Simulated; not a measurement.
Mg and Cd on the sites of rock salt: ordering energies of Mg₂CdS₃

Theory: DFT PBE, scalar-relativistic, plane waves, PAW. All cells share a 420 eV cutoff and Γ-centred k meshes spaced about 0.3 Å⁻¹ or finer (0.25 for metals, 2π included). No spin polarisation.

All energies are static (0 K, no zero-point motion). Each row is a relaxed arrangement of Mg and Cd on shared sites of the rock salt type. The column n gives the unlike atoms among the 12 nearest shared sites, averaged over those sites; energies count from the lowest row.

```
row       space group    source  atoms  n (of 12)  V (Å³/atom)  gap on mesh (eV)  ΔE (meV/atom)
  1   P-3m1 (No. 164)  invented      6       4.00        18.88              1.69            0.0
  2  I4/mmm (No. 139)  invented      6       5.33        18.97              1.25              ?
  3     Immm (No. 71)  invented      6       6.67        18.93              1.47            4.0
```

The cell of row 2:

```
CELL_PARAMETERS angstrom
-1.88488 1.88488 8.00821
1.88488 -1.88488 8.00821
1.88488 1.88488 -8.00821
ATOMIC_POSITIONS crystal
Mg 0.33258 0.33258 0.00000
Mg 0.66742 0.66742 0.00000
Cd 0.00000 0.00000 0.00000
S 0.17013 0.17013 0.00000
S 0.82987 0.82987 0.00000
S 0.50000 0.50000 0.00000
```

Problem. Take rows 1 and 3 to fix a model with nearest pairs alone, and estimate the missing value.

Solution. The slope is (4.0 − 0.0)/(6.67 − 4.00) = 1.5 meV/atom for each unlike neighbour. At n = 5.33 that gives 0.0 + (1.5) × (5.33 − 4.00) = 2.0 meV/atom. The computed value is 6.2 meV/atom, so the model is off by -4.2. Nearest pairs aren't enough here: farther pairs and the strain of relaxing around atoms of unlike size count too.

Kohn–Sham gaps at this level usually fall short of measured ones. The lowest form computed is outside the table: Cmc2_1, 57 meV/atom below the lowest row. Only small cells were tried; in real samples the shared sites are often disordered. Some types were kept out of the candidates beforehand, so the set may lack a known form.

Wall times, where recorded: PBE cell relaxation (10 runs, 6 to 12 atoms), 4.4 s to 2 min each on one thread; PBE phonon run, 9.5 min on 3 threads. They ran on Intel Xeon 6975P-C (Granite Rapids). Launch command of the longest: `dft run input.yaml --threads 3 --pin off --max-ram 7680MiB --backend cpu --events-out ev --progress --plain --runs-dir out`. The times give a sense of scale, and aren't a controlled comparison. The hosts were shared, and the program was a development build.
